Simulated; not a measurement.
# YP: reading a single point

```yaml
crystal:
  lattice:
    - [0.00000, 2.67416, 2.67416]
    - [2.67416, 0.00000, 2.67416]
    - [2.67416, 2.67416, 0.00000]
  atoms:
    - { symbol: P, position: [0.00000, 0.00000, 0.00000] }
    - { symbol: Y, position: [0.50000, 0.50000, 0.50000] }
```

Single point with r2SCAN, with U_eff = 5.71 eV on P p (all-electron-ortho-atomic projectors), no spin polarisation. Cutoff 500 eV, PAW datasets, 8×8×8 Γ-centred k mesh, fermi-dirac filling (width 0.0598 eV).

Stress: The pressure is 27.8 GPa (compression positive), so with the atoms held at these fractions the cell would first expand.
Contacts: P–Y at 2.67 Å: least valence density 0.33 e/Å³ and ELF 0.23 there. Both are smooth PAW fields, read partly inside the augmentation spheres.
Electronic structure: It is a metal, with about 0.067 states/eV a cell as the mean within 0.25 eV of the Fermi level, mostly P p (72 %) and Y d (25 %).
Charges: Bader charges in e: Y +1.89, P -1.89. In the mean Y gives up most and P takes most.

Origin: a known structure type with other elements, at an estimated volume, so it need not be a known compound. Caveats: a Hubbard term without moments, so a magnetic state may lie lower; atoms or cell far from equilibrium.

Cost: the run behind this (2 atoms in its input) took 11 s (wall time) on one thread (processor not recorded). The program was a development build.
